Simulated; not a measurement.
Electric field gradients in Na3BP2

The cell is a COD entry, ions relaxed with PBE at fixed cell.

```cif
data_Na3BP2
_symmetry_space_group_name_H-M 'P2_1/c'
_symmetry_Int_Tables_number 14
_cell_length_a 6.9947
_cell_length_b 9.2789
_cell_length_c 9.1590
_cell_angle_alpha 90.000
_cell_angle_beta 111.030
_cell_angle_gamma 90.000
loop_
_atom_site_label
_atom_site_type_symbol
_atom_site_symmetry_multiplicity
_atom_site_Wyckoff_symbol
_atom_site_fract_x
_atom_site_fract_y
_atom_site_fract_z
Na1 Na 4 e 0.7368 0.7843 0.3177
Na5 Na 4 e 0.7785 0.0251 0.6102
Na9 Na 4 e 0.7578 0.4315 0.5236
B B 4 e 0.2258 0.6712 0.1823
P17 P 4 e 0.4467 0.5591 0.2317
P21 P 4 e 0.9986 0.7768 0.1359
```

One atom of each set is listed.

The numbers come from a DFT calculation (r2SCAN, plane waves and PAW, scalar-relativistic, 500 eV cutoff, Γ-centred 5×3×4 k-points, Fermi–Dirac smearing 0.02 eV).

C_Q = eQV_zz/h, which is 24.18 MHz for Q = 1 b and V_zz = 10²¹ V/m²; η = (V_xx − V_yy)/V_zz. ν_Q = 3|C_Q|/[2I(2I − 1)].

23Na: I = 3/2, Q = 104.0 mb; ¹⁰B: I = 3, Q = 84.59 mb. Nuclear quadrupole moments: year-2017 set (Pyykkö).

(1) What field gradients does the calculation give at each kind of site?

Results:

(1) 

```json
{"site": "Na1", "atoms": "4", "first shell": "4 P at 2.82–2.89 Å", "C_Q (MHz)": "1.04", "η": "0.44", "ν_Q (MHz)": "0.521"}
{"site": "Na5", "atoms": "4", "first shell": "4 P at 2.94–3.16 Å, 1 B at 2.99 Å; also 2 B at 3.41–3.47 Å, 2 Na at 3.42–3.51 Å", "C_Q (MHz)": "-2.00", "η": "0.30", "ν_Q (MHz)": "0.999"}
{"site": "Na9", "atoms": "4", "first shell": "2 B at 2.82–3.09 Å, 5 P at 2.98–3.54 Å; also 8 Na at 3.70–3.86 Å", "C_Q (MHz)": "-2.31", "η": "0.85", "ν_Q (MHz)": "1.15"}
{"site": "B", "atoms": "4", "first shell": "2 P at 1.78 Å, angle 177°; also 3 Na at 2.82–3.09 Å", "C_Q (MHz)": "-6.19", "η": "0.06", "ν_Q (MHz)": "0.619"}
```

At B V_zz points along the line of its two bonds (within 1°).

P has no stable isotope with a ground-state quadrupole moment in the table, so these sites are left out.

Hardware: 1 thread of Intel Xeon Platinum 8488C (Sapphire Rapids) (x86_64; 16 cores open to the job, memory cap 3.0 GiB, no GPU), a shared host with a load of 0.5 a core. Wall time 2.3 min, CPU time 2.3 min, peak memory 2.6 GiB.
